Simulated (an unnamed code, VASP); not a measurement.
This is a calculation of ZrS2 for the unnamed code.

The input input.yaml:

```yaml
crystal:
  lattice:
    - [4.2754, 0.0, 0.0]
    - [-2.1377, 3.70261, 0.0]
    - [0.0, 0.0, 3.609]
  atoms:
    - { symbol: Zr, position: [0.66667, 0.33333, 0.5] }
    - { symbol: S, position: [0.0, 0.0, 0.5] }
    - { symbol: S, position: [0.33333, 0.66667, 0.0] }
hamiltonian:
  xc: pbe
  pseudopotentials: { kind: paw }
kpoints:
  mp_grid: { grid: [7, 7, 7] }
scf:
  occupations: { method: fermi_dirac, width: 0.05 }
output:
  forces: true
  stress: true
  eigenvalues: true
```

Potentials or basis: unnamed-code PAW.

Launch:

```sh
$ dft run input.yaml --threads 2 --pin off --max-ram 5632MiB --backend cpu --events-out ev --progress --plain --runs-dir out
```

Translate it to VASP 6.6.1. Potentials there: VASP PAW PBE potentials, release 64 (Zr_sv, S).

As run (the cutoff follows the program's own potentials):

The input INCAR:

```
ALGO = Normal
EDIFF = 1E-7
ENCUT = 520
GGA = PE
ISIF = 2
ISMEAR = -1
LASPH = T
LCHARG = F
LREAL = F
LWAVE = F
NELM = 60
PREC = Accurate
SIGMA = 0.05
```

KPOINTS

```
k-points
0
Gamma
  7 7 7
```

The input POSCAR:

```
ZrS2
1.0
    4.2754000000      0.0000000000      0.0000000000
   -2.1377000000      3.7026100000      0.0000000000
    0.0000000000      0.0000000000      3.6090000000
Zr S
1 2
Direct
    0.6666700000      0.3333300000      0.5000000000
    0.0000000000      0.0000000000      0.5000000000
    0.3333300000      0.6666700000      0.0000000000
```

Potentials or basis: VASP PAW PBE potentials, release 64 (Zr_sv, S).

Run with:

```bash
$ cat potpaw_PBE.64/Zr_sv/POTCAR potpaw_PBE.64/S/POTCAR > POTCAR
$ mpirun -np 1 vasp_std > vasp.out
```

Both were run:

|  | VASP | unnamed code | unnamed code less VASP |
| --- | --- | --- | --- |
| gap on the k mesh at the Fermi level (eV) | 0.22 | 0.22 | -0.001 |
| least direct gap on the mesh (eV) | 0.22 | 0.23 | +0.002 |
| pressure (GPa) | -0.1 | 0.0 | +0.04 |
| largest component of the traceless stress (GPa) | 0.30 | 0.30 | 0.000 |

Caveats: an odd mesh through Γ misses points on the zone boundary, where band edges often lie (VASP); odd divisions of the mesh miss points on the zone boundary, where band edges often lie, so the gap on the mesh can be too wide (unnamed code).

Time and hardware:

- unnamed code: 1.3 s of wall time on 2 threads of an Arm Neoverse V2, started by `dft run input.yaml --threads 2 --pin off --max-ram 5632MiB --backend cpu --events-out ev --progress --plain --runs-dir out`.

Each time is that of a single run on a host shared with other jobs, which can slow it. A time includes anything else that the run computed. The unnamed code was a development build. These times show the scale of the cost.
